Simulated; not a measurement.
Computed with DFT PBE, scalar-relativistic, plane waves, PAW. Cutoff 420 eV, Γ-centred meshes of about 0.25 Å⁻¹ or finer for metals and 0.3 Å⁻¹ for insulators (2π included), Gaussian smearing. No spin polarisation.

All energies are static (0 K, no zero-point motion).

Compare these two cells of Li₃GeN, each relaxed at this level.

A.

```xyz
5
Lattice="1.8414 1.0631 5.4032 -1.8414 1.0631 5.4032 0.0000 -2.1262 5.4032" Properties=species:S:1:pos:R:3 pbc="T T T"
Li    0.0000    0.0000    5.6015
Li    0.0000    0.0000   10.3381
Li    0.0000    0.0000   14.0634
Ge    0.0000    0.0000    1.6958
N     0.0000    0.0000   15.9895
```

B.

```xyz
10
Lattice="4.9697 -1.5314 0.0000 4.9697 1.5314 0.0000 -2.0122 0.0000 8.5568" Properties=species:S:1:pos:R:3 pbc="T T T"
Li    8.7445    0.0000    2.3603
Li    4.1497    0.0000    8.3687
Li    2.4985    0.0000    4.7476
Li    3.7774    0.0000    0.1880
Li   -0.8174    0.0000    6.1965
Li    5.4287    0.0000    3.8092
Ge    1.4375    0.0000    1.9134
Ge    6.4897    0.0000    6.6434
N     2.7868    0.0000    6.8000
N     5.1403    0.0000    1.7567
```

Task: Which would you expect to be lower, and how large is the difference?

Result: A is lower, by 41 meV/atom. A has space group R3m (No. 160), 12.7 Å³/atom and no gap on its mesh; B has space group C2/m (No. 12), 13.0 Å³/atom and no gap. Counting Ge or Li atoms around N (for each partner element, those within 1.25 times its shortest distance or 1.15 times the sum of covalent radii, where it is the nearest in units of that sum or under 1.3), A has N 8 and B has N 7. In A, Li on its first site has 3 N at 2.17 Å, 3 Li at 2.23 Å and 3 Ge at 2.60 Å; Ge has 1 N at 1.92 Å and 6 Li at 2.60–2.64 Å; N has 1 Ge at 1.92 Å, 1 Li at 1.93 Å and 6 Li at 2.14–2.17 Å; 2 more sites not described. In B, around Li on its first site lie 2 N at 2.14 Å, 4 Li at 2.66–2.68 Å and 3 Ge at 2.67–2.83 Å; around Ge lie 2 N at 1.99 Å, 5 Li at 2.61–2.67 Å and 2 Li at 2.83 Å; around N lie 2 Ge at 1.99 Å and 5 Li at 2.07–2.20 Å; 2 more sites not described. Both come from trial cells of a structure search, whose lowest cell (Cm, 12.6 Å³/atom) lies 17 meV/atom below the lower of the two.

With atoms moved at random, A (by 17 meV/atom) fell into a lower structure and B came back. Some structure types and database cells were kept out of the candidates from the start, so a known form may be missing.

Wall times, where recorded: PBE cell relaxation (3 runs, 5 to 10 atoms), 92 s to 6.8 min each on one thread; PBE phonon run, 11 min on 3 threads. They ran on Intel Xeon 6975P-C (Granite Rapids). Launch command of the longest: `dft run input.yaml --threads 3 --pin off --max-ram 7680MiB --backend cpu --events-out ev --progress --plain --runs-dir out`. Each time covers all that its run computed. The hosts were shared, and the program was a development build.
